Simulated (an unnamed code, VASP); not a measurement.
# One calculation of BaO, two programs

INCAR

```
PREC = Accurate
ENCUT = 520
EDIFF = 1E-7
ISMEAR = 0
SIGMA = 0.02
LREAL = False
LASPH = True
NELM = 60
ALGO = Normal
ISIF = 2
LWAVE = False
LCHARG = False
GGA = PE
NBANDS = 15
```

Contents of KPOINTS:

```
regular mesh
0
Gamma
  8 8 8
```

File POSCAR:

```
BaO
1.0
    3.3342000000      0.0000000000      0.0000000000
    0.0000000000      3.3342000000      0.0000000000
    0.0000000000      0.0000000000      3.3342000000
Ba O
1 1
Direct
    0.0000000000      0.0000000000      0.0000000000
    0.5000000000      0.5000000000      0.5000000000
```

Input for the unnamed code:

```yaml
crystal:
  lattice:
    - [3.3342, 0.0, 0.0]
    - [0.0, 3.3342, 0.0]
    - [0.0, 0.0, 3.3342]
  atoms:
    - { symbol: Ba, position: [0.0, 0.0, 0.0] }
    - { symbol: O, position: [0.5, 0.5, 0.5] }
basis:
  ecutwfc: 420
kpoints:
  mp_grid: { grid: [8, 8, 8] }
hamiltonian:
  xc: pbe
scf:
  occupations: { method: gaussian, width: 0.02 }
output:
  forces: true
  stress: true
  eigenvalues: true
```

Alike in both runs: task single point; functional PBE; k mesh 8 × 8 × 8; occupations gaussian, width 0.02 eV; no spin polarisation.

|  | VASP | unnamed code |
| --- | --- | --- |
| version | VASP 6.6.1 | unnamed code |
| potentials or method | VASP PAW PBE potentials, release 64 (Ba_sv, O) | scalar-relativistic, plane waves, PAW |
| plane-wave cutoff (eV) | 520 | 420 |
| valence electrons in the cell | 16 | 16 |

The unnamed code gave:

```
gap on the k mesh at the Fermi level (eV) : 1.87
least direct gap on the mesh (eV)         : 1.87
pressure (GPa)                            : 0.4
```

Question: Which values does VASP return?

Answer: gap on the k mesh at the Fermi level (eV): 1.70; least direct gap on the mesh (eV): 1.70; pressure (GPa): 3.0.

Caveats: spin-orbit coupling is left out, which moves the levels of the heavy elements. A k mesh can miss the band edges. As with any semilocal functional, this PBE gap is likely too small.

Time and hardware:

|  | unnamed code | VASP |
| --- | --- | --- |
| wall time | 2.1 s | not given |
| run on | 1 thread | 1 core |
| processor | Arm Neoverse N1 | Intel Xeon 6975P-C (Granite Rapids) |
| launch command | `dft run input.yaml --threads 1 --pin off --max-ram 1228MiB --backend cpu --events-out ev --progress --plain --runs-dir out` | `mpirun -np 1 vasp_std > vasp.out` |

Each run was timed once on a host shared with other jobs, which can slow it. A run may also have computed things that aren't shown. The unnamed code was a development build.
